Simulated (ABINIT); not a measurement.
SiSe in ABINIT: convergence with k mesh

SiSe:

```
CELL_PARAMETERS angstrom
3.59520 0.00000 0.00000
-1.79760 3.11353 0.00000
0.00000 0.00000 3.59873
ATOMIC_POSITIONS crystal
Si 0.66090 0.33920 0.49808
Se 0.00486 0.99729 0.00017
```

The cell was built by a generator and needn't be a form met in nature.

The cell isn't the ideal one: atoms moved at random, drawn with an rms of 0.05 Å.

```yaml
Program: ABINIT 10.8.3 (patched build)
Task: single point
Functional: PBE
Potentials_or_basis: JTH PAW PBE v2.0
Cutoff: 408 eV
k_mesh: 2 × 2 × 1
Occupations: methfessel-paxton, width 0.1 eV
Spin: no spin polarisation
```

These are the settings of the first run; the series varies k mesh, with any setting tied to it.

Hardware: 1 thread of Arm Neoverse V2, with other jobs on the host.

Q: The values tried are 2 × 2 × 1, 3 × 3 × 2, 4 × 4 × 3, 5 × 5 × 4, 7 × 7 × 5, 8 × 8 × 6, 9 × 9 × 7, 11 × 11 × 9, 14 × 14 × 10, loosest first. From which on does the gap on the mesh stay within 0.01 eV of the tightest run that finished?

A: From 3 × 3 × 2 on.

```
      k mesh  energy less the tightest run (meV/atom)  pressure (GPa)  largest force (eV/Å)  gap on the mesh (eV)  SCF cycles  CPU time (s)  peak memory (GiB)
   2 × 2 × 1                                  1687.15           24.16                 0.087                 3.114          13           3.4               0.08
   3 × 3 × 2                                    15.64           -0.36                 0.025                 0.000          12           4.1               0.08
   4 × 4 × 3                                    17.93            1.69                 0.052                 0.000          13           6.5               0.08
   5 × 5 × 4                                   -47.91           -0.71                 0.106                 0.000          13            10               0.09
   7 × 7 × 5                                   -10.53           -0.62                 0.029                 0.000          13            20                0.1
   8 × 8 × 6                                    -0.24           -0.12                 0.063                 0.000          13            30               0.12
   9 × 9 × 7                                     0.10            0.42                 0.083                 0.000          13            43               0.14
 11 × 11 × 9                                    -0.41            0.38                 0.069                 0.000          13            80               0.19
14 × 14 × 10                                     0.00            0.04                 0.088                 0.000          13           140               0.28
```

Against the tightest run, the energy stays within 1 meV/atom from 8 × 8 × 6 on. Not settled before the last step: the pressure (to 0.1 GPa), the largest force (to 0.005 eV/Å). Meshes of other sizes hit other points, so gaps and Fermi surfaces needn't settle smoothly. The tightest run that finished is the yardstick and may itself not be fully converged.
